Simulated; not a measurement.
YN in the h-MgO-type structure (r2SCAN geometry), in the program:

```yaml
crystal:
  lattice:
    - [4.01887, 0.00000, 0.00000]
    - [-2.00944, 3.48044, 0.00000]
    - [0.00000, 0.00000, 4.90427]
  atoms:
    - { symbol: Y, position: [0.33333, 0.66667, 0.25000] }
    - { symbol: Y, position: [0.66667, 0.33333, 0.75000] }
    - { symbol: N, position: [0.66667, 0.33333, 0.25000] }
    - { symbol: N, position: [0.33333, 0.66667, 0.75000] }
```

G0W0@r2SCAN with 258 empty bands, a screening cutoff of 140 eV and a 6×6×4 mesh (PAW, contour deformation) gives 1.540 eV over the mesh points, from an r2SCAN gap of 1.107 eV; it sums over 274 bands with 249 plane waves in the screening and a wave cutoff of 500 eV. G0W0 here is at a finite number of bands, screening cutoff and k mesh, not at the basis limit. Spin-unpolarised throughout. Whether this structure exists isn't addressed.

(1) Estimate the gap with starting point HSE06, with them a wave cutoff of 420 eV.

(2) Another run gave a Kohn-Sham gap of 1.107 eV and a G0W0 gap of 1.347 eV, summing over 127 bands with 109 plane waves in the screening and a wave cutoff of 500 eV. What was changed?

(3) Estimate the gap with starting point PBE, with them a wave cutoff of 420 eV.

Answers

(1) 1.850 eV (+0.310 eV), from a Kohn-Sham gap of 1.689 eV.

(2) Empty bands 111, screening cutoff 80 eV. The counts of bands and plane waves show that both rose or fell; the cutoff follows only within a few eV.

(3) 1.372 eV (-0.168 eV), from a Kohn-Sham gap of 0.723 eV.

Time and hardware: 4 timed runs behind this (inputs of 4 atoms) took 59 s to 7.1 min of wall time each, on 2 threads of Arm Neoverse V2. Launch command: `dft run input.yaml --threads 2 --pin off --max-ram 3686MiB --backend cpu --events-out ev --progress --plain --runs-dir out`. The hosts were shared with other jobs. The program was a development build.
